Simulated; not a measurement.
**LiZnPO4 — ⁶⁷Zn nuclear quadrupole resonance**

Cell: a diffraction structure from the COD whose atoms were relaxed with PBE, the cell held.

Space group R3:H (No. 146); a = 13.6280, c = 9.0960 Å, γ = 120.00°.

```
site  Wyckoff  site symmetry       x       y       z
 Li1       9b              1  0.0137  0.2066  0.4170
 Li4       9b              1  0.3123  0.4533  0.5807
 Zn7       9b              1  0.7872  0.8071  0.7502
Zn10       9b              1  0.2084  0.1927  0.2477
 P13       9b              1  0.9868  0.7902  0.5821
 P16       9b              1  0.8641  0.3206  0.4171
 O19       9b              1  0.9234  0.7943  0.7218
 O22       9b              1  0.0703  0.2019  0.2259
 O25       9b              1  0.9806  0.3263  0.4161
 O28       9b              1  0.9982  0.6827  0.5842
 O31       9b              1  0.2250  0.4476  0.7461
 O34       9b              1  0.4608  0.2060  0.2794
 O37       9b              1  0.9241  0.7939  0.4418
 O40       9b              1  0.7854  0.8914  0.5794
```

One atom of each set is listed; the run and its k-mesh use a cell of 42 atoms with edges of 8.43, 8.43, 8.43 Å.

The numbers come from a DFT calculation (r2SCAN, plane waves and PAW, scalar-relativistic, 500 eV cutoff, Γ-centred 4×4×4 k-points, Fermi–Dirac smearing 0.02 eV).

⁶⁷Zn: I = 5/2, Q = 122.0 mb (year-2017 value). Static lattice, zero field.

(1) At which frequencies do the ⁶⁷Zn NQR lines lie?

## Answers

(1) For I = 5/2 and η = 0 the lines are 3|C_Q|/20 and twice that; η pulls their ratio below 2. At large η the states mix, and weaker lines appear at sums of the main ones; lines under 5 % of the strongest are left out.

| site | atoms | V_zz (10²¹ V/m²) | C_Q (MHz) | η | line frequencies (MHz) |
| --- | --- | --- | --- | --- | --- |
| Zn7 | 3 | 2.83 | 8.35 | 0.80 | 1.92, 2.28, 4.21 |
| Zn10 | 3 | -1.79 | -5.27 | 0.70 | 1.13, 1.47, 2.60 |

The largest force is 0.5 eV/Å, so the atoms aren't at the calculated equilibrium and relaxing them would move these values. With these PAW files V_zz is typically within 2 to 3 % of all-electron values, but misses above 10 % occur on Zn.

Cost: the run behind this (42 atoms in its input) took 92 s of wall time on 4 threads of AMD EPYC 7B13 (Zen 3), with a peak memory of 3.6 GiB. The command was `dft run input.yaml --threads 4 --pin off --max-ram 8192MiB --backend cpu --events-out ev --progress --plain --runs-dir out`. The host was shared, so the time is rough. The program was a development build.
